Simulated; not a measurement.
## Calculated core-level photoemission for SrNb2Bi2O9

Cell: a COD entry, ions relaxed with PBE at fixed cell; a hole's nearest image is 5.5 Å away.

Space group Cmc2_1 (No. 36); a = 25.0000, b = 5.5060, c = 5.5060 Å.

```csv
site,Wyckoff,site symmetry,x,y,z
Sr1,4a,m..,0.5000,0.7462,0.0197
Nb3,8b,1,0.4150,0.7521,0.5079
Bi7,8b,1,0.6994,0.2757,0.5672
O11,8b,1,0.3417,0.6840,0.4859
O15,8b,1,0.2515,0.9913,0.2925
O19,8b,1,0.5870,0.9564,0.1958
O23,8b,1,0.9314,0.9707,0.2645
O27,4a,m..,0.5000,0.8007,0.4818
```

One atom of each set is listed; the run and its k-mesh use a cell of 28 atoms with edges of 12.80, 12.80, 5.51 Å.

Computed with an electronic-structure code: DFT, PBE, plane waves and PAW, scalar-relativistic, 420 eV cutoff, Γ-centred 4×4×4 k-points, fixed occupations.

Each value is a total-energy difference between the cell with one core hole and the ground state (ΔSCF), the electron removed. The valence electrons get no spin in the cell with the hole, so they can't polarise against the unpaired core electron; that puts absolute values high, by some tenths of an eV and in some cases by about 1 eV. These are bare differences without image correction or alignment, so only shifts between sites of one element carry meaning.

(1) How far do the O 1s lines of the distinct sites lie apart?

Shifts between sites are good to a few tenths of an eV; absolute PBE values can be off by an eV or more, and the 3d and 4f lines of heavy atoms by several eV. Multiplets, satellites and widths aren't calculated.

The run took 11 min of wall time (42 min of CPU time) and 2.2 GiB at its peak, on 4 threads of Arm Neoverse V2 (aarch64; 32 cores open to the job, memory cap 8.0 GiB, no GPU), a shared host with a load of 0.4 a core.

Results:

(1) 

```tsv
line	atom	first shell	shift from the lowest of its kind (eV)
O 1s	11	1 Nb at 1.88 Å; also 2 Bi at 2.51–2.53 Å	0.41
O 1s	15	4 Bi at 2.21–2.50 Å	0.63
O 1s	19	2 Nb at 1.91–2.05 Å, angle 156°; also 2 Sr at 2.65–3.26 Å, 1 Bi at 3.17 Å	0.86
O 1s	23	2 Nb at 1.92–2.09 Å, angle 155°; also 2 Sr at 2.52–2.66 Å	0.83
O 1s	27	2 Nb at 2.15 Å, angle 164°; also 4 Sr at 2.50–3.02 Å	0.00
```
